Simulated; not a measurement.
input.yaml

```yaml
crystal:
  lattice:
    - [1.6601582724, -5.6150920368, 0.0]
    - [1.6601582724, 5.6150920368, 0.0]
    - [0.0, 0.0, 4.5441911093]
  atoms:
    - { symbol: P, position: [0.0944674488, 0.9055325512, 0.9141610962] }
    - { symbol: P, position: [0.5944674488, 0.4055325512, 0.5858389038] }
    - { symbol: P, position: [0.9055325512, 0.0944674488, 0.0858389038] }
    - { symbol: P, position: [0.4055325512, 0.5944674488, 0.4141610962] }
hamiltonian:
  xc: pbe
  pseudopotentials:
    kind: paw
    paw:
      P: "pseudopotentials/P.paw"
basis:
  ecutwfc: 420
  fft_grid_basis: typed
kpoints:
  mp_grid: { grid: [9, 9, 7], shift: [0, 0, 0] }
magnetization:
  spin_polarized: false
scf:
  occupations: { method: fermi_dirac, width: 0.05 }
output:
  stress: true
```

Output

```
Engine: dft, x86_64-unknown-linux-gnu
Pseudopotentials: kind: paw
Pseudopotential: P, paw, valence charge 5, recommended cutoff 420 eV (normal) 
Functional definition: PBE
  parameter kappa = 0.804
  parameter beta = 0.06672455060314922
  exchange = pbe_x(kappa = kappa, mu = beta*pi^2/3)
  correlation = pbe_c(beta = beta)
Crystal: 4 atoms, lattice volume = 84.721 Å³
Basis set: ecut = 420 eV, 1681 PW (Γ)
Bands: 14, of which v1, the nominal top of the filled ones, is band 10 counted from 1 (9 counted from 0)
Symmetry: 8 space group operations
Space group: Cmce (ITA 64), of the structure as read, at distance tolerance 4.4e-5 Å
k-points: 100 of 567
Non-local potential: P, projectors of the file, l = 0: 2, l = 1: 2, l = 2: 2
PAW form: soft (Blöchl's): semilocal exchange-correlation on the pseudo side does not see the compensation charge
PAW one-centre angular grid: P, 110 points (default); XC on 64 Gauss nodes
Initial density: superposition of atomic densities (neutral atoms: chi_scale 0, normalization atom), corrected by the library's trained network
Initial wavefunctions: pseudopotential atomic-orbital guess
Functional: x = pbe(κ = 0.804, μ = 0.2195149727645171), c = pbe(β = 0.06672455060314922)
SCF iter   1: F=—  HF=-3022.696772 eV  |F-HF|=—  |Δ(HF+E_count)|=         —  Δρ=2.11e-3  dr2=3.16e-3  ethr=1.77e-3  ⟨swp⟩=7.6  Hψ=10435  notcnv=0
SCF iter   2: F=—  HF=-3022.695980 eV  |F-HF|=—  |Δ(HF+E_count)|=   7.92e-4  Δρ=8.80e-4  dr2=4.16e-4  ethr=1.58e-5  ⟨swp⟩=2.9  Hψ=3668  notcnv=0
SCF iter   3: F=—  HF=-3022.696037 eV  |F-HF|=—  |Δ(HF+E_count)|=   5.68e-5  Δρ=4.23e-4  dr2=9.22e-5  ethr=2.08e-6  ⟨swp⟩=2.0  Hψ=2096  notcnv=0
SCF iter   4: F=—  HF=-3022.696077 eV  |F-HF|=—  |Δ(HF+E_count)|=   4.07e-5  Δρ=1.57e-4  dr2=2.10e-5  ethr=4.61e-7  ⟨swp⟩=2.9  Hψ=2971  notcnv=0
SCF iter   5: F=—  HF=-3022.696082 eV  |F-HF|=—  |Δ(HF+E_count)|=   5.20e-6  Δρ=3.02e-5  dr2=6.55e-7  ethr=1.05e-7  ⟨swp⟩=2.1  Hψ=2177  notcnv=0
SCF iter   6: F=-3022.696083 eV  HF=-3022.696083 eV  |F-HF|=6.54e-8  |Δ(HF+E_count)|=   6.08e-7  Δρ=6.72e-6  dr2=8.85e-8  ethr=5.00e-10  ⟨swp⟩=6.0  Hψ=6075  notcnv=0
SCF 1 converged in 6 iterations: F = -3022.696083 eV  dr2 = 8.85e-8
SCF converged after 6 iterations
Free energy (F): -3022.696083 eV
Harris-Foulkes:  -3022.696083 eV  (|F-HF|=6.54e-8)
Internal energy: -3022.695759 eV  (E = F + TS)
E sigma→0 (E₀):  -3022.695921 eV
Entropy (-TS):   -0.000324 eV (-0.081 meV/atom)
Fermi energy:    6.429628 eV
--- Per-component energies (eV) ---
  E_band       = -5.664428
  E_kinetic    = 278.456168
  E_local      = -360.783005  (includes V_loc(G=0)·N_el)
  E_nonlocal   = 135.482712
  E_hartree    = 106.071628
  E_xc         = -244.342956
  E_vxc        = -240.879831  (∫ρ·V_xc dr)
  E_paw        = -2277.270932  (= ΣΔE_a)
  E_vpaw       = -30.080384  (= ΣTr[D̂ρ^β])
  E_aug_tail   = 0.000013  (compensation charges beyond the density's cutoff)
  E_ewald      = -660.309386
  E_smearing   = -0.000324  (= −TS)
  E_closure    = -0.000000  (closes the sum)
  Σ components = -3022.696083   (vs F -3022.696083, Δ=0.00e0)
--- Stress (GPa, compression-positive) ---
       -0.414048      -0.000000       0.000000
       -0.000000       0.204156      -0.000000
        0.000000      -0.000000       0.000059
  P = ⅓ Tr σ = -0.0699 GPa (-0.699 kbar)
```

The PBE equation of state behind this (4 atoms in its input) took 6.6 s of wall time on one thread (processor not recorded). The program was a development build.
